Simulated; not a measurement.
# SrSnSe3 in 7 trial structures

SrSnSe3 was placed in 7 structures, borrowed from other compounds or built from prototypes, and relaxed with PBEsol and then r2SCAN+rVV10 in a PAW code, symmetry kept. Energies are static, from a final single point; gaps are the least over its mesh and special points. Computed values alone, no measurements; non-magnetic cells, some hypothetical.

| start | ends in | volume (Å³/atom) | energy, r2SCAN+rVV10 (meV/atom) | gap, r2SCAN+rVV10 (eV) | shaken (PBEsol) |
| --- | --- | --- | --- | --- | --- |
| KVCl3 type (No. 194) | P6_3/mmc | 28.05 | 146 | metal | not tested |
| NaNbO3 type (No. 148) | R-3 | 29.47 | 0 | 1.22 | not tested |
| CsInF3 type (No. 225) | Pm-3m | 28.97 | 237 | metal | not tested |
| NaNbO3 type (No. 161) | R3c | 28.38 | 28 | 0.68 | not tested |
| BiSbTe3 type (No. 160) | R3m | 27.31 | 203 | 0.46 | not tested |
| KZnF3 type (No. 221) | Pm-3m | 28.92 | 243 | metal | not tested |
| SrTiO3 type (No. 140) | I4/mcm | 27.71 | 69 | metal | not tested |

Energies count from the lowest cell; the last column tells what a randomly displaced small cell does when relaxed without symmetry, which tests only the distortions that fit it.

Of the symmetric cells the lowest is the one started from NaNbO3 type (No. 148), which ends in R-3 (No. 148), 28 meV an atom below the next (NaNbO3 type (No. 161)). Other structures, not tried here, could lie lower.

The cells in order of energy (the first three):
- NaNbO3 type (No. 148): R-3, 29.47 Å³ an atom. Sr is surrounded by 6 Se at 3.01–3.18 Å; Sn is surrounded by 6 Se at 2.71–2.72 Å; Se is surrounded by 2 Sn at 2.71–2.72 Å and 2 Sr at 3.01–3.18 Å.
- NaNbO3 type (No. 161): R3c, 28.38 Å³ an atom. Around Sr lie 6 Se at 3.06–3.16 Å; around Sn lie 6 Se at 2.64–2.83 Å; around Se lie 2 Sn at 2.64–2.83 Å and 2 Sr at 3.06–3.16 Å.
- SrTiO3 type (No. 140): I4/mcm, 27.71 Å³ an atom. Sr is surrounded by 8 Se at 3.22–3.54 Å; Sn is surrounded by 6 Se at 2.64–2.77 Å; Se is surrounded by 2 Sn at 2.64 Å and 2 Sr at 3.22 Å; Se is surrounded by 2 Sn at 2.77 Å and 4 Sr at 3.54 Å.

The lowest symmetric cell:
```
Sr Sn Se
1.0
     3.56249    2.05680    6.70397
    -3.56249    2.05680    6.70397
     0.00000   -4.11361    6.70397
Sr Sn Se
2 2 6
Direct
  0.63898 0.63898 0.63898
  0.36102 0.36102 0.36102
  0.83862 0.83862 0.83862
  0.16138 0.16138 0.16138
  0.03011 0.80250 0.43386
  0.80250 0.43386 0.03011
  0.43386 0.03011 0.80250
  0.96989 0.19750 0.56614
  0.19750 0.56614 0.96989
  0.56614 0.96989 0.19750
```

No spin-orbit coupling is included; it can move band edges with weight on the heavy atoms by tenths of an eV.

Wall times with 5 to 10 atoms in the input: r2SCAN+rVV10 single point (7 runs), 21 to 86 s each; PBEsol relaxation (7 runs), 16 s to 2.8 min each; r2SCAN+rVV10 relaxation (7 runs), 38 s to 4.2 min each. They ran on 2 to 4 threads of various AMD EPYC and Arm Neoverse processors. Launch command of the longest: `dft run input.yaml --threads 2 --pin off --max-ram 2211MiB --backend cpu --events-out ev --progress --plain --runs-dir out`. Each time covers all that its run computed. The hosts were shared, and the program was a development build.
